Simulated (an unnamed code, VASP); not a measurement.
# One calculation of Pt, two programs

```xyz
2
Lattice="0.0000 2.6240 2.6240 2.6240 0.0000 2.6240 2.6240 2.6240 0.0000" Properties=species:S:1:pos:R:3 pbc="T T T"
Pt    2.6240    2.6240    2.6240
Pt    3.9360    3.9360    3.9360
```

Alike in both runs: task relaxation of cell and atoms; functional r2SCAN; k mesh 6 × 6 × 6; occupations gaussian, width 0.1 eV; no spin polarisation.

```csv
,VASP,unnamed code
version,VASP 6.6.1,unnamed code
potentials or method,"VASP PAW PBE potentials, release 64 (Pt)","scalar-relativistic, plane waves, PAW"
plane-wave cutoff (eV),600,500
valence electrons in the cell,20,36
```

|  | VASP | unnamed code | unnamed code less VASP |
| --- | --- | --- | --- |
| gap on the k mesh at the Fermi level, each at its own relaxed structure (eV) | none | none | - |
| relaxed volume (Å³/atom) | 23.44 | 23.46 | +0.023 |
| relaxed cell length with the largest relative difference (Å) | 4.047 | 4.048 | +0.0014 |
| energy change over the relaxation (meV/atom) | -844 | -853 | -8.7 |

A gap of «none» marks a metal or a gap that the smearing closes. The two sets of potentials don't hold the same shells in valence.

Caveats: the volume moved by over 15 %; the PAW data sets were made with another functional, which shifts forces and pressure a little (VASP). The runs have no spin-orbit coupling, so splittings on Pt are missing.
